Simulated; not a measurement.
Computed with an electronic-structure code, DFT PBE, scalar-relativistic, plane waves, PAW. All cells share a 420 eV cutoff and Γ-centred k meshes spaced at most about 0.3 Å⁻¹ (about 0.25 or finer for metals, 2π included). No spin polarisation.

These are static total energies at zero pressure.

Question: Order these relaxed structures of Zn3BiO by energy, lowest first, with the energy over the lowest of them.
A. Space group Cmmm (No. 65), orthorhombic, a = 4.722 Å, b = 10.766 Å, c = 4.694 Å. Zn on a site of symmetry mmm is surrounded by 2 O at 2.36 Å, 4 Bi at 3.33 Å and 8 Zn at 3.76 Å; around Zn on a site of symmetry 2/m lie 2 Zn at 2.36 Å and 2 Bi at 2.94 Å; Bi is surrounded by 2 O at 2.35 Å, 4 Zn at 2.94 Å and 4 Zn at 3.33 Å; O has 2 Bi at 2.35 Å and 2 Zn at 2.36 Å.
B. Space group P-62m (No. 189), hexagonal, a = 4.976 Å, c = 4.962 Å. Around Zn lie 1 O at 2.05 Å and 4 Zn at 2.60 Å; Bi is surrounded by 2 O at 2.48 Å and 6 Zn at 3.22 Å; O has 3 Zn at 2.05 Å and 2 Bi at 2.48 Å.
C. Space group Cmmm (No. 65), orthorhombic, a = 4.405 Å, b = 10.809 Å, c = 5.608 Å. Zn on a site of symmetry 2/m has 2 Zn at 2.20 Å and 2 Bi at 2.92 Å; around Zn on a site of symmetry mmm lie 2 O at 2.20 Å and 2 Bi at 2.80 Å; Bi is surrounded by 6 Zn at 2.80–2.92 Å; O is surrounded by 2 Zn at 2.20 Å.

Answer: B (0 meV/atom), A (203 meV/atom), C (455 meV/atom). Counting Bi or Zn atoms around O (for each partner element, those within 1.25 times its shortest distance or 1.15 times the sum of covalent radii, where it is the nearest in units of that sum or under 1.3; a plus sign parts groups by distance over the sum of covalent radii): B has O 5; A has O 2+2; C has O 2. All come from invented guesses. The lowest form computed isn't among them: it has the antiperovskite type, space group Pm-3m (No. 221), 17.3 Å³/atom and lies 73 meV/atom below the best shown.

Spin–orbit coupling, which can matter for Bi, is left out. Cells relaxed within their symmetry can be saddle points. Some candidate types were left out of the draw beforehand, so a known form may be missing.
